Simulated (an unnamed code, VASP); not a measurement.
One calculation of Te, two programs

File INCAR:

```
AGGAC = 1.0
AGGAX = 1.0
ALDAC = 0.0
ALDAX = 1.0
ALGO = Normal
EDIFF = 1E-7
EDIFFG = -0.01
ENCUT = 600
GGA = B5
IBRION = 2
ISIF = 3
ISMEAR = -1
LASPH = True
LCHARG = False
LREAL = False
LWAVE = False
NELM = 80
NSW = 80
PREC = Accurate
SIGMA = 0.1
```

File KPOINTS:

```
k-points
0
Gamma
  8 8 8
```

File POSCAR:

```
Te
1.0
    0.0000000000      3.3891640866      3.3891640866
    3.3891640866      0.0000000000      3.3891640866
    3.3891640866      3.3891640866      0.0000000000
Te
2
Direct
    0.1250000000      0.1250000000      0.1250000000
    0.8750000000      0.8750000000      0.8750000000
```

Input for the unnamed code:

```yaml
crystal:
  lattice:
    - [0.0, 3.3891640866, 3.3891640866]
    - [3.3891640866, 0.0, 3.3891640866]
    - [3.3891640866, 3.3891640866, 0.0]
  atoms:
    - { symbol: Te, position: [0.125, 0.125, 0.125] }
    - { symbol: Te, position: [0.875, 0.875, 0.875] }
hamiltonian:
  xc: blyp
  pseudopotentials:
    kind: paw
    paw:
      Te: "pseudopotentials/Te.paw"
basis:
  ecutwfc: 420
  fft_grid_basis: typed
kpoints:
  mp_grid: { grid: [8, 8, 8], shift: [0, 0, 0] }
magnetization:
  spin_polarized: false
scf:
  occupations: { method: fermi_dirac, width: 0.1 }
relax:
  max_steps: 60
  f_tol: 0.01
  cell: {}
output:
  write_density: true
  write_potential: true
  elf: true
  volumetric_format: npy
```

The cell was built by a generator and needn't be a form met in nature.

Alike in both runs: task relaxation of cell and atoms; functional BLYP; k mesh 8 × 8 × 8; occupations fermi-dirac, width 0.1 eV; no spin polarisation.

```csv
,VASP,unnamed code
version,VASP 6.6.1,unnamed code
potentials or method,"VASP PAW PBE potentials, release 64 (Te)","plane waves (420 eV) with PAW, scalar-relativistic"
plane-wave cutoff (eV),600,420
valence electrons in the cell,12,32
```

The unnamed code gave:

```
relaxed volume (Å³/atom)                                     : 50.14
relaxed cell length with the largest relative difference (Å) : 5.215
energy change over the relaxation (meV/atom)                 : -272
```

Task: Estimate VASP's values.

Result: Relaxed volume (Å³/atom): 50.43; relaxed cell length with the largest relative difference (Å): 5.225; energy change over the relaxation (meV/atom): -281.

The two sets of potentials don't hold the same shells in valence.

Caveats: the volume moved by over 15 % (VASP); the PAW data sets were made with another functional, which shifts forces and pressure a little (VASP). The runs have no spin-orbit coupling, so splittings on Te are missing.

How long it took:

- unnamed code: 5.7 s of wall time on 2 threads of an Intel Xeon Platinum 8488C (Sapphire Rapids), started by `dft run input.yaml --threads 2 --pin off --max-ram 5120MiB --backend cpu --events-out ev --progress --plain --runs-dir out`.

Each run was timed once on a shared host, so it is rough. The unnamed code's time covers its whole relaxation, of 6 steps. The unnamed code was a development build. These times show the scale of the cost.
